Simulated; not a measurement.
All-electron card of SnS

```xyz
2
Lattice="0.0000 3.2613 3.2613 3.2613 0.0000 3.2613 3.2613 3.2613 0.0000" Properties=species:S:1:pos:R:3 pbc="T T T"
Sn    0.0000    0.0000    0.0000
S     1.6307    1.6307    1.6307
```

Atom numbers follow the list: Sn1, S2.

The structure comes from a relaxation in the same program, started in the zincblende type, and has space group F-43m. Whether it is a known phase or the ground state wasn't checked.

Spin–orbit coupling is left out, though it moves levels of the heavy atoms by tenths of an eV or more.

Methods: DFT, PBE, all-electron LAPW, scalar-relativistic; DFT, PBE, PAW with the program's default frozen-core files, scalar-relativistic.

For LAPW: a Γ-centred 10×10×10 k mesh, Fermi–Dirac smearing of 0.08 eV, basis error target 0.5 meV/atom, no spin polarisation. PAW takes a cutoff of 420 eV at this cell. The runs share mesh, smearing and spin set-up. Values come from LAPW unless marked.

```json
{
  "Band gap": "0.17 eV, indirect from W (-0.5, -0.25, 0.25) to X (-0.5, -0.5, 0) (so small a gap may close at points that the mesh and path miss)",
  "Smallest direct gap on the path": "0.74 eV",
  "Löwdin charges (with 0.06 e of the cell spilling out of the atomic basis, so their sizes and signs hang on that basis)": "Sn1 0.47, S2 -0.41 e",
  "Bader charges (from the PAW run)": "Sn1 +0.98, S2 -0.98 e",
  "Volume per atom": "34.69 Å³",
  "Pressure at this cell": "0.03 GPa"
}
```

Time and hardware: of two timed runs behind this (inputs of 2 atoms), the shorter took 19 s of wall time and the longer 26 s, on one thread (processor not recorded). The program was a development build.
